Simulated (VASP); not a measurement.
Here is a VASP 6.6.1 calculation.

File INCAR:

```
  ALGO = Fast
  DIPOL = 0.5 0.5 0.500
  EDIFF = 1E-6
  EDIFFG = -0.01
  ENCUT = 520
  GGA = PE
  IBRION = 2
  IDIPOL = 3
  ISIF = 2
  ISMEAR = 0
  IVDW = 12
  LASPH = True
  LCHARG = False
  LDIPOL = True
  LREAL = False
  LWAVE = False
  NELM = 100
  NSW = 60
  PREC = Accurate
  SIGMA = 0.01
```

Contents of KPOINTS:

```
k-points
0
Gamma
  12 12 1
```

Contents of POSCAR:

```
SiS2
1.0
    3.3450878627      0.0000000000      0.0000000000
   -1.6725439313      2.8969310670      0.0000000000
    0.0000000000      0.0000000000     32.0000000000
Si S
1 2
Direct
    0.0000000000      0.0000000000      0.5000000000
    0.3333333333      0.6666666667      0.5454562487
    0.3333333333      0.6666666667      0.4545437513
```

Potentials or basis: VASP PAW PBE potentials, release 64 (Si, S).

Command:

```console
$ cat potpaw_PBE.64/Si/POTCAR potpaw_PBE.64/S/POTCAR > POTCAR
$ mpirun -np 1 vasp_std > vasp.out
```

(1) What does it give for the dispersion energy per atom?

(2) Estimate the energy gained by relaxing.

(3) Estimate the band gap on the k mesh.

## Answers

(1) -0.237 eV.

(2) 0.0 meV/atom.

(3) 0.27 eV, indirect (least direct gap 0.79 eV).

Time and hardware: the PBE+D3(BJ) relaxation behind this (3 atoms in its input) took 2.1 min (wall time) on one MPI rank of AMD EPYC 7R13 (Zen 3). The host was shared with other jobs.
